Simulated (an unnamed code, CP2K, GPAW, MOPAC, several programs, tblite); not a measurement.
**What each method gives for TlSbSe2 (ordering on rocksalt)**

An ordered 4-atom cell of TlSbSe2 on the rocksalt lattice (R-3m), relaxed with r2SCAN in the unnamed code, was computed with several methods. It is trigonal, R-3m (No. 166); conventional cell a = 4.191 Å, c = 22.718 Å, 28.80 Å³ an atom. Tl has 6 Se at 3.26 Å; Sb has 6 Se at 2.90 Å; Se has 3 Sb at 2.90 Å and 3 Tl at 3.26 Å. Spin-unpolarised throughout. Whether this structure exists isn't addressed.

```
Tl Sb Se
1.0
     2.09569    1.20995    7.57268
    -2.09569    1.20995    7.57268
     0.00000   -2.41989    7.57268
Tl Sb Se
1 1 2
Direct
  0.00000 0.00000 0.00000
  0.50000 0.50000 0.50000
  0.23728 0.23728 0.23728
  0.76272 0.76272 0.76272
```

Gaps and times are for a single point on this cell; volume and bulk modulus come from each method's own relaxation or energy curve at fixed shape, which is too stiff where a cell has free coordinates or axes. Times are rough, from shared hosts (Arm Neoverse V1), and each method has its own mesh and cell size. A double dagger marks a value from a curve with shape and coordinates held. PM6 (MOPAC): levels, charges or heat of formation failed a check of plausibility, so no values are given. A star marks a curve whose lowest point is an end point. PM6 (MOPAC), PM7 (MOPAC), GFN1-xTB (tblite) treat a cluster of cells at its zone centre, which samples few k points: where these miss a band edge, the gap comes out too large for that reason alone. Gaps from k meshes are read at a limited set of points (mesh, symmetry points, PBE's band edges), so each method's own least gap may be somewhat smaller. xTB and the PM methods were fitted mostly to molecules, and can miss a solid's gap by electronvolts. Minimal bases can be far off for gaps. Curves at held shape can't give the bulk modulus of a layered or molecular crystal, so none is listed. d marks a direct gap, i an indirect one (no mark: not told apart), a dash a value that wasn't computed or didn't pass its checks.

```
                              method              kind      gap (eV)  own volume (Å³/atom)  bulk modulus (GPa)  atoms computed  processor time
light PBE (260 eV and a coarse mesh)  light plane-wave        0.05 d                     –                   –               4           2.5 s
                   GFN1-xTB (tblite)     tight binding          0.01               26.11*‡                   –             108               –
              PBE/single zeta (GPAW)       small basis  overlap 0.12                     –                   –               4               –
                         PM6 (MOPAC)    semi-empirical             –                     –                   –             108               –
                                 PBE         semilocal             0                 29.43                   –               4            16 s
                      PBE/SZV (CP2K)       small basis        0.12 i               32.10*‡                   –               4               –
                         PM7 (MOPAC)    semi-empirical          3.27                     –                   –             108               –
                              r2SCAN         semilocal        0.04 d                 28.80                   –               4            43 s
                     PBE/DZVP (CP2K)       small basis          0.02                29.67‡                   –               4               –
```

Volumes against r2SCAN's: PBE +2.2 %.

Runs without a result: GFN2-xTB (tblite) (single point), GLLB-SC (GPAW) (single point, out of time).

With PBE the bands overlap or touch, or nearly. Semilocal functionals can close a real gap, so this doesn't show a metal; small gaps of other methods may in turn close between the points read or with spin-orbit coupling, and the solid may be a semimetal.

Spin-orbit coupling is left out; in compounds of Pb, Bi, Tl or Hg it can lower a gap by up to about 1 eV, split its edges or invert the bands.
